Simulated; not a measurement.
Method: DFT PBE, scalar-relativistic, plane waves, PAW. All cells share a 420 eV cutoff and Γ-centred k meshes spaced at most about 0.3 Å⁻¹ (about 0.25 or finer for metals, 2π included). No spin polarisation.

All energies are static (0 K, no zero-point motion).

Two forms of Si₃Cl₂ were relaxed alike.

A.

```xyz
10
Lattice="8.2447 0.0000 0.0000 0.0000 3.7397 0.0000 -3.6989 0.0000 9.3627" Properties=species:S:1:pos:R:3 pbc="T T T"
Si    4.5854    2.8048    7.3416
Si   -0.0395    0.9349    2.0211
Si   -0.8180    2.8048    3.5079
Si    5.3639    0.9349    5.8548
Si    5.1885    2.8048    4.3210
Si   -0.6427    0.9349    5.0417
Cl    3.5409    2.8048    3.0636
Cl    1.0050    0.9349    6.2991
Cl   -2.0993    2.8048    8.7885
Cl    6.6451    0.9349    0.5742
```

B.

```xyz
5
Lattice="3.8597 0.0000 0.0000 -1.9298 3.3426 0.0000 0.0000 0.0000 11.9214" Properties=species:S:1:pos:R:3 pbc="T T T"
Si    0.0000    0.0000    0.0000
Si    0.0000    2.2284    6.1925
Si    1.9298    1.1142    5.7288
Cl    0.0000    2.2284    1.4338
Cl    1.9298    1.1142   10.4876
```

Task: Which form is favoured at zero pressure, and by what margin per atom?

Result: A is lower, by 195 meV/atom. A has space group P2_1/m (No. 11), 28.9 Å³/atom and no gap on its mesh; B has space group P-3m1 (No. 164), 30.8 Å³/atom and no gap. Counting Cl atoms around Si (those within 1.25 times the shortest such distance or 1.15 times the sum of covalent radii; a plus sign parts nearer from farther groups; the shortest distance is added where it is long for a bond; a slash parts the counts of unlike sites), A has Si 1/5+1 from 3.6 Å and B has Si 4 from 4.8 Å/6 from 2.6 Å. A holds Si–Si chains (shortest 2.38 Å); B holds Si–Si nets (shortest 2.28 Å). In A, Si on its first site is surrounded by 1 Cl at 2.13 Å and 2 Si at 2.51 Å; Si on its second site has 5 Si at 2.38–2.51 Å; around Cl on its first site lies 1 Si at 2.07 Å; 2 more sites not described. In B, Si on a site of symmetry -3m is surrounded by 6 Cl at 2.65 Å; around Si on a site of symmetry 3m lie 3 Si at 2.28 Å; Cl is surrounded by 3 Si at 2.65 Å. Both come from invented guesses. The lowest form computed isn't among them: it has space group P-42_1m (No. 113), 19.7 Å³/atom and lies 31 meV/atom below the best shown.

No dispersion correction is applied, so the spacing and binding between layers, chains or molecules are poorly described (P2_1/m, P-3m1), and this can change margins and order among such cells. Cells relaxed within their symmetry can be saddle points. Some structure types and database cells were kept out of the candidates from the start, so a known form may be missing.
